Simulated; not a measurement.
YPt2: rattling a relaxed structure

It was reached by relaxing an invented guess, and it needn't be the stable form of this composition.

Theory: DFT PBE, scalar-relativistic, plane waves, PAW. Settings: cutoff 420 eV, Γ-centred mesh 8×8×8 on the computed 6-atom cell, Gaussian smearing of 0.10 eV; no spin polarisation.

The cell below (6 atoms, space group Cmmm (No. 65)) is relaxed within its symmetry.

```cif
data_structure
_symmetry_space_group_name_H-M 'P 1'
_symmetry_Int_Tables_number 1
_cell_length_a 6.8829
_cell_length_b 6.8829
_cell_length_c 4.0834
_cell_angle_alpha 90.000
_cell_angle_beta 90.000
_cell_angle_gamma 144.570
_cell_volume 112.14
loop_
_atom_site_label
_atom_site_type_symbol
_atom_site_fract_x
_atom_site_fract_y
_atom_site_fract_z
_atom_site_occupancy
Y1 Y 0.84819 0.15181 0.50000 1
Y2 Y 0.15181 0.84819 0.50000 1
Pt1 Pt 0.66475 0.33525 0.00000 1
Pt2 Pt 0.33525 0.66475 0.00000 1
Pt3 Pt 0.50000 0.50000 0.50000 1
Pt4 Pt 0.00000 0.00000 0.00000 1
```

For the test a repeat of it with 12 atoms (edges 4.08, 6.88, 8.38 Å) was strained at random (σ = 1.5 % a component), the atoms were moved at random (σ = 0.05 Å), and all was relaxed again on a coarse 6×4×4 mesh (in the run’s order of axes) with 0.20 eV smearing, with no symmetry imposed.

Spin–orbit coupling, which can matter for Pt, is left out.

Task: Does it come back?

Result: It returns, within 1 meV/atom of the unmoved cell on that mesh and with the same symmetry when read at 0.1 Å. So it is stable against the distortions that fit this cell and that this random move excites. Modes that don't fit the cell aren't tested.

Wall-clock times, where recorded: PBE single point (12 atoms), 21 s; PBE cell relaxation (2 runs, 6 to 12 atoms), 80 s to 5.1 min each. They ran on one thread of Intel Xeon 6975P-C (Granite Rapids). Launch command: `dft run input.yaml --threads 1 --pin off --max-ram 2560MiB --backend cpu --events-out ev --progress --plain --runs-dir out`. This isn't a like-for-like benchmark. The hosts were shared with other jobs. The program was a development build.
